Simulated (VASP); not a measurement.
# Quasiparticle energies of InP in VASP, part 4 of 6

Wanted: how far GW moves the Kohn-Sham levels of InP. The cell is of the zinc-blende type, one of the forms listed for this formula. The start is a cell from a database of measured crystal structures.

VASP 6.6.1, plane waves and PAW; the level of theory is named at each step.

So far, quasiparticle gap on the mesh (eV): step 3 (G0W0, functional r2SCAN, start r2SCAN, G0W0 on r2SCAN) 1.47; step 7 (G0W0, functional HSE with 0.08 exact exchange, start HSE with 0.08 exact …) 1.38.

The database entry behind the starting cell differs from later determinations by our own check (0.1 to 0.3 % short, probably kX units), so it need not match the best structure at ambient conditions.

## 10. G0W0, functional HSE with 0.16 exact exchange, start HSE with 0.16 exact exchange

This step: G0W0 on HSE with 0.16 exact exchange; plane waves and PAW (In_d_GW, P_GW) (VASP 6.6.1).

One pass of GW corrects the levels to first order, with G and W from the starting orbitals.

The input, INCAR:

```
SYSTEM = InP
PREC = Accurate
ENCUT = 300
ISMEAR = 0
SIGMA = 0.01
LREAL = .FALSE.
LHFCALC = .TRUE.
AEXX = 0.16
GGA = PE
LASPH = .TRUE.
NBANDS = 152
PRECFOCK = Fast
HFSCREEN = 0.2
ALGO = EVGW0
NELMGW = 1
ENCUTGW = 120
NOMEGA = 64
NBANDSGW = 24
LWAVE = .FALSE.
LCHARG = .FALSE.
```

The input, POSCAR:

```
InP
1.0
    0.0000000000      2.9305000000      2.9305000000
    2.9305000000      0.0000000000      2.9305000000
    2.9305000000      2.9305000000      0.0000000000
In P
1 1
Direct
    0.0000000000      0.0000000000      0.0000000000
    0.7500000000      0.7500000000      0.7500000000
```

The input, KPOINTS:

```
Automatic mesh
0
Gamma
6 6 6
0 0 0
```

PAW data sets: In_d_GW and P_GW (PBE family, release 64).

The run starts from files that an earlier step left in the folder.

The run is started by

```bash
mpirun -np 8 vasp_std
```

What it wrote:

```text
[banner, memory and clock lines left out]
running    8 mpi-ranks, on    1 nodes
[...]
[... a notice as in an earlier step ...]

 [... a notice as in an earlier step ...]

 LDA part: xc-table for (Slater+PW92), standard interpolation
 found WAVECAR, reading the header
 POSCAR, INCAR and KPOINTS ok, starting setup
[...]
reading WAVECAR
 the WAVECAR file was read successfully
 initial charge from wavefunction
 available memory per node:     26.64 GB, setting MAXMEM to     27276

 The Fermi energy was updated, please check that it is located mid-gap
 values below the HOMO (VB) or above the LUMO (CB) will cause erroneous energies
 E-fermi :   4.2479

 calculate exact exchange contribution
 the WAVEDER file was read successfully
energies w=
    0.000    0.000    0.404    0.000    0.808    0.000    1.209    0.000
    1.608    0.000    2.003    0.000    2.395    0.000    2.782    0.000
    3.164    0.000    3.541    0.000    3.912    0.000    4.279    0.000
[...]
total number of BLAS operations       2808.99 Gflops
NQ=  12   -0.3333    0.3333    0.0000,
|.........|.........|.........|.........|.........|.........|.........|.........
 performed      16645000 updates of chi_q(r,r)
 total number of BLAS operations       3061.10 Gflops
NQ=  13    0.5000    0.5000    0.0000,
|.........|.........|.........|.........|.........|.........|.........|.........
 performed      17536000 updates of chi_q(r,r)
 total number of BLAS operations       3221.58 Gflops
NQ=  14    0.5000    0.3333    0.1667,
|.........|.........|.........|.........|.........|.........|.........|.........
 performed      19551000 updates of chi_q(r,r)
 total number of BLAS operations       3584.32 Gflops
NQ=  15   -0.3333    0.3333    0.1667,
|.........|.........|.........|.........|.........|.........|.........|.........
 performed      21449000 updates of chi_q(r,r)
 total number of BLAS operations       3926.04 Gflops
NQ=  16   -0.3333    0.5000    0.1667,
|.........|.........|.........|.........|.........|.........|.........|.........
 performed      23019000 updates of chi_q(r,r)
 total number of BLAS operations       4208.66 Gflops
 resolving degeneracies of screened two electron integrals

 calculate QP shifts <psi_nk| G(iteration)W_0 |psi_nk>: iteration 1
 entering main loop
```

The job ended after 1.8 min (8 MPI ranks of Intel Xeon 6975P-C (Granite Rapids), shared host; peak memory 3 GiB; 15 min of CPU time).

From OUTCAR (step 10):

```text
 QP shifts <psi_nk| G(iteration)W_0 |psi_nk>: iteration 1
 for sc-GW calculations column KS-energies equals QP-energies in previous step
 and V_xc(KS)=  KS-energies - (<T + V_ion + V_H > + <T+V_H+V_ion>^1  + <V_x>^1)
 k-point   1 :       0.0000    0.0000    0.0000
  band No.  KS-energies  QP-energies   sigma(KS)   V_xc(KS)     V^pw_x(r,r')   Z            occupation Imag(sigma)
    ...
      6      -8.6650      -8.4399     -12.0130     -12.3673     -18.2736       0.6353       2.0000       0.8331
      7       3.6511       3.3657     -12.8735     -12.5016     -13.9073       0.7675       2.0000       0.0440
      8       3.6511       3.3657     -12.8735     -12.5016     -13.9073       0.7675       2.0000       0.0440
      9       3.6511       3.3657     -12.8735     -12.5016     -13.9073       0.7675       2.0000       0.0440
     10       4.8447       4.8730     -10.5514     -10.5876      -6.9385       0.7824       0.0000      -0.0260
     11       8.2717       8.3048      -9.6481      -9.6908      -5.4874       0.7751       0.0000      -0.0452
     12       8.2717       8.3048      -9.6481      -9.6908      -5.4874       0.7751       0.0000      -0.0452
     13       8.2717       8.3048      -9.6481      -9.6908      -5.4874       0.7751       0.0000      -0.0452
    ...

[... 2 parts as in an earlier step ...]

[... 1 further part left out ...]
[key lines of the parts left out:]
E-fermi :   4.2479
```

GW takes the gap from 1.194 to 1.507 eV. That is +33 meV against G0W0 on r2SCAN. Spin-orbit coupling is left out. The value holds for 152 bands, ENCUTGW = 120 eV and this mesh, and isn't shown to be converged in them.

## 11. Another starting point, functional HSE with 0.25 exact exchange

This step: HSE with 0.25 exact exchange; plane waves and PAW (In_d_GW, P_GW) (VASP 6.6.1).

To see how much the result owes to its start, the ground state is made again with HSE with 0.25 exact exchange. EDIFF is tight for accurate orbitals, and a narrow smearing avoids fractional occupations.

The input, INCAR:

```
SYSTEM = InP
PREC = Accurate
ENCUT = 300
EDIFF = 1E-08
NELM = 100
ISMEAR = 0
SIGMA = 0.01
LREAL = .FALSE.
ALGO = Normal
LHFCALC = .TRUE.
AEXX = 0.25
GGA = PE
LASPH = .TRUE.
NBANDS = 15
PRECFOCK = Fast
LORBIT = 11
LWAVE = .TRUE.
LCHARG = .FALSE.
KPAR = 8
HFSCREEN = 0.2
```

POSCAR is that of step 10.

KPOINTS is that of step 10.

The run is started by

```bash
mpirun -np 8 vasp_std
```

What it wrote:

```text
[... set-up lines as in an earlier step ...]
 entering main loop
       N       E                     dE             d eps       ncg     rms          rms(c)
DAV:   1    -0.994026312676E+01   -0.99403E+01   -0.29339E-01   748   0.158E+01    0.600E-01
DAV:   2    -0.994429463873E+01   -0.40315E-02   -0.22098E-02   833   0.305E+00    0.524E-01
DAV:   3    -0.994383450401E+01    0.46013E-03   -0.19863E-03   824   0.161E+00    0.295E-01
DAV:   4    -0.994365959863E+01    0.17491E-03   -0.21411E-04   825   0.453E-01    0.165E-01
[...]
DAV:  13    -0.994358002752E+01    0.33615E-07   -0.14449E-08   561   0.131E-03    0.169E-03
DAV:  14    -0.994358001667E+01    0.10854E-07   -0.36493E-09   436   0.956E-04    0.103E-03
DAV:  15    -0.994358001041E+01    0.62576E-08   -0.29313E-09   429   0.810E-04
   1 F= -.99435800E+01 E0= -.99435800E+01  d E =-.122830E-14
 writing wavefunctions
```

Elapsed: 76 s, on 8 MPI ranks; peak memory 1.9 GiB; 10 min of CPU time.

From OUTCAR (step 11):

```text
 POSITION                                       TOTAL-FORCE (eV/Angst)
 -----------------------------------------------------------------------------------
      0.00000      0.00000      0.00000        -0.000000     -0.000000     -0.000000
      4.39575      4.39575      4.39575         0.000000      0.000000      0.000000
 -----------------------------------------------------------------------------------
    total drift:                               -0.000008     -0.000004     -0.000004

  FREE ENERGIE OF THE ION-ELECTRON SYSTEM (eV)
  ---------------------------------------------------
  free  energy   TOTEN  =        -9.9435800104 eV

  energy  without entropy=       -9.9435800104  energy(sigma->0) =       -9.94358001

[... 2 parts as in an earlier step ...]

[... 1 further part left out ...]
[key lines of the parts left out:]
E-fermi :   3.5398
```

## 12. Empty bands, functional HSE with 0.25 exact exchange

ALGO = Exact makes the empty bands from the converged ground state in one step. LOPTICS writes the k-derivatives of the orbitals (WAVEDER), which give the long-wavelength limit of the screening.

The input, INCAR:

```
SYSTEM = InP
PREC = Accurate
ENCUT = 300
ISMEAR = 0
SIGMA = 0.01
LREAL = .FALSE.
LHFCALC = .TRUE.
AEXX = 0.25
GGA = PE
LASPH = .TRUE.
NBANDS = 152
PRECFOCK = Fast
HFSCREEN = 0.2
ALGO = Exact
NELM = 1
LWAVE = .TRUE.
LCHARG = .FALSE.
LOPTICS = .TRUE.
NEDOS = 1000
CSHIFT = 0.1
```

POSCAR is that of step 11.

KPOINTS is that of step 11.

The WAVECAR or CHGCAR of an earlier step is read.

The run is started by

```bash
mpirun -np 8 vasp_std
```

What it wrote:

```text
[... set-up lines as in an earlier step ...]
 entering main loop
       N       E                     dE             d eps       ncg     rms          rms(c)
DIA:   1    -0.994358000557E+01   -0.99436E+01    0.00000E+00     0   0.000E+00
   1 F= -.99435800E+01 E0= -.99435800E+01  d E =-.201801E-46
 writing wavefunctions
 optical routines
 imaginary and real dielectric function
 recalculating local potential from charge density
 direction            1
 direction            2
 direction            3
```

The job ended after 6.7 min (8 MPI ranks; peak memory 2 GiB).

From OUTCAR (step 12):

```text
 POSITION                                       TOTAL-FORCE (eV/Angst)
 -----------------------------------------------------------------------------------
      0.00000      0.00000      0.00000        -0.000000     -0.000000     -0.000000
      4.39575      4.39575      4.39575         0.000000      0.000000      0.000000
 -----------------------------------------------------------------------------------
    total drift:                               -0.000010     -0.000008     -0.000006

  FREE ENERGIE OF THE ION-ELECTRON SYSTEM (eV)
  ---------------------------------------------------
  free  energy   TOTEN  =        -9.9435800056 eV

  energy  without entropy=       -9.9435800056  energy(sigma->0) =       -9.94358001

[... 2 parts as in an earlier step ...]

[... 1 further part left out ...]
[key lines of the parts left out:]
E-fermi :   3.5890
```

## 13. G0W0, functional HSE with 0.25 exact exchange, start HSE with 0.25 exact exchange

This step: G0W0 on HSE with 0.25 exact exchange; plane waves and PAW (In_d_GW, P_GW) (VASP 6.6.1).

G0W0 keeps orbitals and screening fixed and shifts each of the lowest NBANDSGW levels once.

The input, INCAR:

```
SYSTEM = InP
PREC = Accurate
ENCUT = 300
ISMEAR = 0
SIGMA = 0.01
LREAL = .FALSE.
LHFCALC = .TRUE.
AEXX = 0.25
GGA = PE
LASPH = .TRUE.
NBANDS = 152
PRECFOCK = Fast
HFSCREEN = 0.2
ALGO = EVGW0
NELMGW = 1
ENCUTGW = 120
NOMEGA = 64
NBANDSGW = 24
LWAVE = .FALSE.
LCHARG = .FALSE.
```

POSCAR is that of step 12.

KPOINTS is that of step 12.

The WAVECAR or CHGCAR of an earlier step is read.

The run is started by

```bash
mpirun -np 8 vasp_std
```

What it wrote:

```text
[banner, memory and clock lines left out]
running    8 mpi-ranks, on    1 nodes
[...]
[... a notice as in an earlier step ...]

 [... a notice as in an earlier step ...]

 LDA part: xc-table for (Slater+PW92), standard interpolation
 found WAVECAR, reading the header
 POSCAR, INCAR and KPOINTS ok, starting setup
[...]
reading WAVECAR
 the WAVECAR file was read successfully
 initial charge from wavefunction
 available memory per node:     26.32 GB, setting MAXMEM to     26950

 The Fermi energy was updated, please check that it is located mid-gap
 values below the HOMO (VB) or above the LUMO (CB) will cause erroneous energies
 E-fermi :   4.2364

 calculate exact exchange contribution
 the WAVEDER file was read successfully
energies w=
    0.000    0.000    0.420    0.000    0.839    0.000    1.257    0.000
    1.671    0.000    2.082    0.000    2.489    0.000    2.891    0.000
    3.288    0.000    3.680    0.000    4.067    0.000    4.448    0.000
[...]
total number of BLAS operations       2808.99 Gflops
NQ=  12   -0.3333    0.3333    0.0000,
|.........|.........|.........|.........|.........|.........|.........|.........
 performed      16645000 updates of chi_q(r,r)
 total number of BLAS operations       3061.10 Gflops
NQ=  13    0.5000    0.5000    0.0000,
|.........|.........|.........|.........|.........|.........|.........|.........
 performed      17536000 updates of chi_q(r,r)
 total number of BLAS operations       3221.58 Gflops
NQ=  14    0.5000    0.3333    0.1667,
|.........|.........|.........|.........|.........|.........|.........|.........
 performed      19551000 updates of chi_q(r,r)
 total number of BLAS operations       3584.32 Gflops
NQ=  15   -0.3333    0.3333    0.1667,
|.........|.........|.........|.........|.........|.........|.........|.........
 performed      21449000 updates of chi_q(r,r)
 total number of BLAS operations       3926.04 Gflops
NQ=  16   -0.3333    0.5000    0.1667,
|.........|.........|.........|.........|.........|.........|.........|.........
 performed      23019000 updates of chi_q(r,r)
 total number of BLAS operations       4208.66 Gflops
 resolving degeneracies of screened two electron integrals

 calculate QP shifts <psi_nk| G(iteration)W_0 |psi_nk>: iteration 1
 entering main loop
```

Wall time 2.3 min (8 MPI ranks); peak memory 3 GiB.

OUTCAR, selected parts (step 13):

```text
 QP shifts <psi_nk| G(iteration)W_0 |psi_nk>: iteration 1
 for sc-GW calculations column KS-energies equals QP-energies in previous step
 and V_xc(KS)=  KS-energies - (<T + V_ion + V_H > + <T+V_H+V_ion>^1  + <V_x>^1)
 k-point   1 :       0.0000    0.0000    0.0000
  band No.  KS-energies  QP-energies   sigma(KS)   V_xc(KS)     V^pw_x(r,r')   Z            occupation Imag(sigma)
    ...
      6      -9.2616      -8.6986     -12.0992     -12.9637     -18.2686       0.6513       2.0000       0.8368
      7       3.4899       3.3019     -12.8972     -12.6558     -13.9447       0.7787       2.0000       0.0401
      8       3.4899       3.3019     -12.8972     -12.6558     -13.9447       0.7787       2.0000       0.0401
      9       3.4899       3.3019     -12.8972     -12.6558     -13.9447       0.7787       2.0000       0.0401
     10       4.9829       4.9476     -10.4280     -10.3834      -6.8021       0.7936       0.0000      -0.0284
     11       8.4243       8.3872      -9.5574      -9.5101      -5.4480       0.7860       0.0000      -0.0465
     12       8.4243       8.3872      -9.5574      -9.5101      -5.4480       0.7860       0.0000      -0.0465
     13       8.4243       8.3872      -9.5574      -9.5101      -5.4480       0.7860       0.0000      -0.0465
    ...

[... 2 parts as in an earlier step ...]

[... 1 further part left out ...]
[key lines of the parts left out:]
E-fermi :   4.2364
```

GW takes the gap from 1.493 to 1.646 eV. That is +172 meV against G0W0 on r2SCAN. Spin-orbit coupling is left out. The value holds for 152 bands, ENCUTGW = 120 eV and this mesh, and isn't shown to be converged in them.

## 14. Another starting point, functional HSE with 0.33 exact exchange

This step: HSE with 0.33 exact exchange; plane waves and PAW (In_d_GW, P_GW) (VASP 6.6.1).

To see how much the result owes to its start, the ground state is made again with HSE with 0.33 exact exchange. EDIFF is tight for accurate orbitals, and a narrow smearing avoids fractional occupations.

The input, INCAR:

```
SYSTEM = InP
PREC = Accurate
ENCUT = 300
EDIFF = 1E-08
NELM = 100
ISMEAR = 0
SIGMA = 0.01
LREAL = .FALSE.
ALGO = Normal
LHFCALC = .TRUE.
AEXX = 0.33
GGA = PE
LASPH = .TRUE.
NBANDS = 15
PRECFOCK = Fast
LORBIT = 11
LWAVE = .TRUE.
LCHARG = .FALSE.
KPAR = 8
HFSCREEN = 0.2
```

POSCAR is that of step 13.

KPOINTS is that of step 13.

The run is started by

```bash
mpirun -np 8 vasp_std
```

What it wrote:

```text
[... set-up lines as in an earlier step ...]
 entering main loop
       N       E                     dE             d eps       ncg     rms          rms(c)
DAV:   1    -0.104753662826E+02   -0.10475E+02   -0.49626E-01   748   0.208E+01    0.769E-01
DAV:   2    -0.104847593371E+02   -0.93931E-02   -0.39803E-02   833   0.338E+00    0.706E-01
DAV:   3    -0.104838677996E+02    0.89154E-03   -0.37109E-03   817   0.220E+00    0.403E-01
DAV:   4    -0.104834759815E+02    0.39182E-03   -0.43245E-04   793   0.698E-01    0.227E-01
[...]
DAV:  12    -0.104833103029E+02    0.67627E-07   -0.25812E-08   714   0.219E-03    0.362E-03
DAV:  13    -0.104833102896E+02    0.13288E-07   -0.83899E-09   520   0.153E-03    0.217E-03
DAV:  14    -0.104833102890E+02    0.65393E-09   -0.70737E-09   443   0.118E-03
   1 F= -.10483310E+02 E0= -.10483310E+02  d E =-.405906E-17
 writing wavefunctions
```

Elapsed: 1.9 min, on 8 MPI ranks; peak memory 1.8 GiB; 14 min of CPU time.

OUTCAR, selected parts (step 14):

```text
 POSITION                                       TOTAL-FORCE (eV/Angst)
 -----------------------------------------------------------------------------------
      0.00000      0.00000      0.00000         0.000000     -0.000000      0.000000
      4.39575      4.39575      4.39575        -0.000000      0.000000     -0.000000
 -----------------------------------------------------------------------------------
    total drift:                               -0.000011     -0.000005     -0.000006

  FREE ENERGIE OF THE ION-ELECTRON SYSTEM (eV)
  ---------------------------------------------------
  free  energy   TOTEN  =       -10.4833102890 eV

  energy  without entropy=      -10.4833102890  energy(sigma->0) =      -10.48331029

[... 2 parts as in an earlier step ...]

[... 1 further part left out ...]
[key lines of the parts left out:]
E-fermi :   3.3970
```

## 15. Empty bands, functional HSE with 0.33 exact exchange

The next step needs empty bands that the ground-state run didn't converge, so the Hamiltonian is diagonalised exactly for NBANDS bands, in a single step. LOPTICS writes the k-derivatives of the orbitals (WAVEDER), which give the long-wavelength limit of the screening.

The input, INCAR:

```
SYSTEM = InP
PREC = Accurate
ENCUT = 300
ISMEAR = 0
SIGMA = 0.01
LREAL = .FALSE.
LHFCALC = .TRUE.
AEXX = 0.33
GGA = PE
LASPH = .TRUE.
NBANDS = 152
PRECFOCK = Fast
HFSCREEN = 0.2
ALGO = Exact
NELM = 1
LWAVE = .TRUE.
LCHARG = .FALSE.
LOPTICS = .TRUE.
NEDOS = 1000
CSHIFT = 0.1
```

POSCAR is that of step 14.

KPOINTS is that of step 14.

The run starts from files that an earlier step left in the folder.

The run is started by

```bash
mpirun -np 8 vasp_std
```

What it wrote:

```text
[... set-up lines as in an earlier step ...]
 entering main loop
       N       E                     dE             d eps       ncg     rms          rms(c)
DIA:   1    -0.104833102905E+02   -0.10483E+02    0.00000E+00     0   0.000E+00
   1 F= -.10483310E+02 E0= -.10483310E+02  d E =-.447960E-69
 writing wavefunctions
 optical routines
 imaginary and real dielectric function
 recalculating local potential from charge density
 direction            1
 direction            2
 direction            3
```

Run time: 7.6 min. Hardware: 8 MPI ranks; peak memory 2 GiB; 57 min of CPU time.

OUTCAR, selected parts (step 15):

```text
 POSITION                                       TOTAL-FORCE (eV/Angst)
 -----------------------------------------------------------------------------------
      0.00000      0.00000      0.00000         0.000000      0.000000      0.000000
      4.39575      4.39575      4.39575        -0.000000     -0.000000     -0.000000
 -----------------------------------------------------------------------------------
    total drift:                               -0.000015     -0.000012     -0.000009

  FREE ENERGIE OF THE ION-ELECTRON SYSTEM (eV)
  ---------------------------------------------------
  free  energy   TOTEN  =       -10.4833102905 eV

  energy  without entropy=      -10.4833102905  energy(sigma->0) =      -10.48331029

[... 2 parts as in an earlier step ...]

[... 1 further part left out ...]
[key lines of the parts left out:]
E-fermi :   3.4642
```

[end of part 4 of 6]

[Lines on the potential files, build, host, timing and source positions are cut from VASP's logs without a mark.]

[Logs are printed without paths, hosts, clocks, repeated set-up lines and the standing remarks that a program may print on its own settings, such as how far it seeks lower states.]

[Hosts, paths, dates, database ids (printed as entryN), source tags and the programs' standing remarks are cut or masked in the printed files.]

[Pressures printed for these runs are not shown converged in the cutoff: they can be off by several GPa and have the wrong sign.]

[In band tables of VASP the shares of atoms and orbitals are scaled to a sum of 1 inside the atoms' spheres.]
